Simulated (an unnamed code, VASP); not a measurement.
**CsI: VASP beside the unnamed code**

```
Cs I
1.0
     0.01285    3.89321    3.89321
     3.89321    0.01285    3.89321
     3.89321    3.89321    0.01285
Cs I
1 1
Direct
  0.00000 0.00000 0.00000
  0.50000 0.50000 0.50000
```

Change from the starting cell: epitaxial_111 strain -0.3%.

Alike in both runs: task single point; functional PBE; k mesh 6 × 6 × 6; occupations fermi-dirac, width 0.02 eV; no spin polarisation.

|  | VASP | unnamed code |
| --- | --- | --- |
| version | VASP 6.6.1 | unnamed code |
| potentials or method | VASP PAW PBE potentials, release 64 (Cs_sv, I) | plane waves, PAW |
| plane-wave cutoff (eV) | 520 | 420 |
| valence electrons in the cell | 16 | 26 |

The unnamed code gave:

* gap on the k mesh at the Fermi level (eV): 3.93
* pressure (GPa): 0.3

Task: Estimate VASP's values.

Result: gap on the k mesh at the Fermi level (eV): 3.92; pressure (GPa): 0.3.

The functional is the same, so the differences come from potentials, cutoffs and numerics. The two sets of potentials don't hold the same shells in valence.

Caveats: spin-orbit coupling is left out, which moves the levels of the heavy elements.

Cost of the runs:

|  | VASP | unnamed code |
| --- | --- | --- |
| wall time | not given | 4.8 s |
| run on | 1 core | 4 threads |
| processor | AMD EPYC 7R13 (Zen 3) | not recorded |
| launch command | `mpirun -np 1 vasp_std > vasp.out` | `dft run input.yaml --threads 4 --pin off --max-ram 3686MiB --backend cpu --events-out ev --progress --plain --runs-dir out` |

Each time is that of a single run on a shared host, so it is rough. A run may also have computed things that aren't shown. The unnamed code was a development build.
